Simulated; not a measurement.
Level of theory: DFT PBE, scalar-relativistic, plane waves, PAW. Settings: cutoff 420 eV, Γ-centred meshes spaced at most about 0.3 Å⁻¹, and about 0.25 Å⁻¹ or finer for metals (2π included), Gaussian smearing. No spin polarisation in the final relaxations.

These are static total energies at zero pressure.

Compare these two cells of Si3Ag, each relaxed at this level.

A.

```xyz
4
Lattice="4.2198 0.0000 0.0000 0.0000 4.2198 0.0000 0.0000 0.0000 3.6570" Properties=species:S:1:pos:R:3 pbc="T T T"
Si    0.0000    0.0000    1.8285
Si    0.0000    2.1099    0.0000
Si    2.1099    0.0000    0.0000
Ag    2.1099    2.1099    1.8285
```

B.

```xyz
4
Lattice="4.0245 0.0000 0.0000 0.0000 4.0245 0.0000 0.0000 0.0000 4.0245" Properties=species:S:1:pos:R:3 pbc="T T T"
Si    0.0000    2.0122    2.0122
Si    2.0122    0.0000    2.0122
Si    2.0122    2.0122    0.0000
Ag    0.0000    0.0000    0.0000
```

**Question.** Which form is favoured at zero pressure, and by what margin per atom?

**Answer.** They are level within the accuracy (2 meV/atom apart, with A the lower in these runs). A has Si and Ag ordered on fcc sites, space group P4/mmm (No. 123), 16.3 Å³/atom and no gap on its mesh; B has the Cu3Au (L1_2) type, space group Pm-3m (No. 221), 16.3 Å³/atom and no gap. Even the lower one lies +0.55 eV/atom against the reference forms of the elements (uncorrected), so neither is stable at this level. In A, Si on a site of symmetry 4/mmm is surrounded by 8 Si at 2.79 Å and 4 Ag at 2.98 Å; Si on a site of symmetry mmm is surrounded by 4 Ag at 2.79 Å, 4 Si at 2.79 Å and 4 Si at 2.98 Å; around Ag lie 8 Si at 2.79 Å and 4 Si at 2.98 Å. In B, Si is surrounded by 4 Ag at 2.85 Å and 8 Si at 2.85 Å; Ag has 12 Si at 2.85 Å. Both come from invented guesses. A third cell relaxed alike, in Im-3m, lies 138 meV/atom below the lower of the two.

For metals, differences of a few meV/atom aren't resolved. A magnetic state wasn't ruled out in cells without spin, among them P4/mmm, Pm-3m. Cells relaxed within their symmetry can be saddle points.

Run times: 3 of the runs behind this (PBE cell relaxation; inputs of 4 atoms) took 15 to 68 s of wall time each, on one thread of Arm Neoverse V2. Launch command: `dft run input.yaml --threads 1 --pin off --max-ram 2560MiB --backend cpu --events-out ev --progress --plain --runs-dir out`. The hosts were shared with other jobs. The program was a development build.
